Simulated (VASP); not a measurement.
# Ca: relaxation of the cell

Ca, Fm-3m (no. 225), 1 atom in the cell. AM05; PAW potentials Ca_sv_GW (PBE set).

What the run is for: choice of potentials; Relaxation passes: 2.

## Input

INCAR.step1:
```
  GGA = AM
  ISMEAR = 1
  SIGMA = 0.1
  LWAVE = False
  LCHARG = False
  NSW = 60
  PREC = Accurate
  LASPH = True
  LREAL = False
  ALGO = Normal
  EDIFF = 1E-7
  NELM = 120
  GGA_COMPAT = False
  IBRION = 2
  ISIF = 3
  EDIFFG = -0.005
  NELMIN = 4
  ENCUT = 500
```

INCAR.step3, as INCAR.step1 but for:
```
- NSW = 60
- IBRION = 2
- ISIF = 3
- EDIFFG = -0.005
- NELMIN = 4
+ ISIF = 2
```

KPOINTS:
```
k-points
0
Gamma
  10 10 10
```

POSCAR.step1:
```
Ca
1.0
    0.0000000000      2.7942000000      2.7942000000
    2.7942000000      0.0000000000      2.7942000000
    2.7942000000      2.7942000000      0.0000000000
Ca
1
Direct
    0.0000000000      0.0000000000      0.0000000000
```

Commands (each step's output is kept before the next begins):
```
cat potpaw_PBE.64/Ca_sv_GW/POTCAR > POTCAR
cp INCAR.step1 INCAR
cp POSCAR.step1 POSCAR
mpirun -np 1 vasp_std > vasp.out
cp CONTCAR POSCAR
mpirun -np 1 vasp_std > vasp.out
cp CONTCAR POSCAR
cp INCAR.step3 INCAR
mpirun -np 1 vasp_std > vasp.out
```

## Result

- Volume (A^3): 40.901
- Pressure left (GPa): -0.02
- Ionic steps: 7
- SCF steps in all: 93

Ionic steps (each pass sets up its plane waves anew for its first cell):

| Pass | Step | Energy (eV) | Volume (A^3/atom) | Pressure (GPa) | SCF steps |
|---|---|---|---|---|---|
| 1 | 1 | -6.86078 | 43.6317 | -1.10 | 19 |
| 1 | 2 | -6.86940 | 41.7664 | -0.44 | 9 |
| 1 | 3 | -6.87013 | 40.6512 | 0.16 | 10 |
| 1 | 4 | -6.87028 | 40.9384 | 0.02 | 8 |
| 1 | 5 | -6.87029 | 40.9912 | -0.00 | 4 |
| 2 | 6 | -6.86764 | 40.9912 | -0.06 | 18 |
| 2 | 7 | -6.86766 | 40.9014 | -0.02 | 8 |

The volume after each pass is 40.9912, 40.9014 A^3/atom.

VASP 6.6.1 took 180 s on 1 core (Intel Xeon Platinum 8488C (Sapphire Rapids)), a shared host.
